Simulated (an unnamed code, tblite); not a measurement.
HfSO: GFN1-xTB, run from Python

These are simulated results from tblite 0.8.0, not measurements. The cell was built from a prototype and was relaxed with r2SCAN in plane waves (unnamed code). It may be hypothetical. It is a single sheet, repeated along a and b, with vacuum along c. All runs are without spin polarisation.

The sheet's in-plane cell has a = 3.403 Å, b = 3.403 Å (γ = 120.0°), and its outermost atoms lie 2.41 Å apart along the normal. Hf has 3 O at 2.14 Å and 3 S at 2.52 Å; O has 3 Hf at 2.14 Å; S has 3 Hf at 2.52 Å.

tblite solves periodic systems at the zone centre alone, so the script builds a cluster of 3×3×1 conventional cells (27 atoms), which folds in a coarse mesh of k points.

The script, run.py:

```python
import json
from ase import Atoms
from ase.build import make_supercell
from ase.units import Bohr, GPa, Hartree
from tblite.interface import Calculator

atoms = Atoms(['Hf', 'O', 'S'],
              cell=[[3.40334144, 0.0, 0.0], [-1.70167072, 2.94738015, 0.0], [0.0, 0.0, 29.85313852]],
              scaled_positions=[[0.0, 0.0, 0.309675587], [0.333333333, 0.666666667, 0.33771101], [0.666666667, 0.333333333, 0.257040922]],
              pbc=True)
cluster = make_supercell(atoms, [[3, 0, 0], [0, 3, 0], [0, 0, 1]])
calc = Calculator('GFN1-xTB', cluster.numbers, cluster.positions / Bohr, lattice=cluster.cell[:] / Bohr, periodic=cluster.pbc)
calc.set('temperature', 0.02 / Hartree)
calc.set('max-iter', 150)
res = calc.singlepoint()
levels = res.get('orbital-energies') * Hartree
nv = round(res.get('orbital-occupations').sum() / 2)
cells = len(cluster) // len(atoms)
out = {'energy_per_cell': res.get('energy') * Hartree / cells, 'homo': levels[nv - 1], 'lumo': levels[nv],
       'stress': (-res.get('virial') * Hartree / cluster.get_volume() / GPa).tolist(), 'charges': res.get('charges')[:len(atoms)].tolist(), 'electrons': 2 * nv / cells}
json.dump(out, open('results.json', 'w'))
for key, value in out.items():
    print(key, value)
```

Command: `python run.py`.

Output:

```
------------------------------------------------------------
  cycle        total energy    energy error   density error
------------------------------------------------------------
      1     -76.97115567467  -7.7070134E+01   1.3113503E+00
      2     -71.10757504889   5.8635806E+00   1.0284674E+00
      3     -82.57165404122  -1.1464079E+01   7.3868886E-01
      4     -86.48726759603  -3.9156136E+00   3.0792379E-01
      5     -86.24787110082   2.3939650E-01   2.0179317E-01
      6     -86.48021081628  -2.3233972E-01   1.8574786E-01
      7     -86.99985365690  -5.1964284E-01   1.2545930E-01
      8     -87.09314914664  -9.3295490E-02   7.5488103E-02
      9     -87.13823016342  -4.5081017E-02   2.7346833E-02
     10     -87.14412949690  -5.8993335E-03   4.8291851E-03
     11     -87.14428305424  -1.5355734E-04   2.7959121E-03
     12     -87.14440468749  -1.2163326E-04   8.7180440E-04
     13     -87.14441750004  -1.2812544E-05   2.6867517E-04
     14     -87.14441866447  -1.1644281E-06   9.6880009E-05
     15     -87.14441873352  -6.9057137E-08   3.6834092E-05
     16     -87.14441874787  -1.4349737E-08   1.5076498E-05
------------------------------------------------------------

energy_per_cell -263.4800464908301
homo -10.639208358422868
lumo -9.513890741312352
stress [[0.05777365174492145, -4.0721006386809354e-05, 2.5045198087422695e-07], [-4.072100638684046e-05, 0.057727071790690594, 5.0310411200276686e-08], [2.504519807846323e-07, 5.0310411180066665e-08, -0.5898893481272223]]
charges [1.2407806681467455, -0.7850928209253509, -0.4556840650045355]
electrons 16.0
```

The cycle table is in hartree for the whole cluster, and the lines after it are in eV (the energy for one cell). The printed stress is in GPa and positive in compression, and the pressure is its mean diagonal, here averaged over the vacuum too.

GFN1-xTB gives a gap of 1.13 eV. On the same cell, plane-wave PBE (unnamed code, 12×12×1 k points and the special points) gives a gap of 2.02 eV and r2SCAN a gap of 2.38 eV; on shared hosts these took about 30 and 77 core-seconds on the 3-atom cell. Spin-orbit coupling, left out in all these runs, can cut or reorder the gap by tenths of an eV, up to about 1 eV with Pb or Bi. xTB was fitted to molecules, so gaps, charges and pressures of solids can be far off, and the gap also depends on the size of the cluster.

xTB was fitted mostly to molecules, and a small cluster samples few k points, so gaps, pressures and kinks along a curve can be far from a solid's.

Spin-orbit coupling is left out, which matters wherever the heavy atoms make up the band edges.
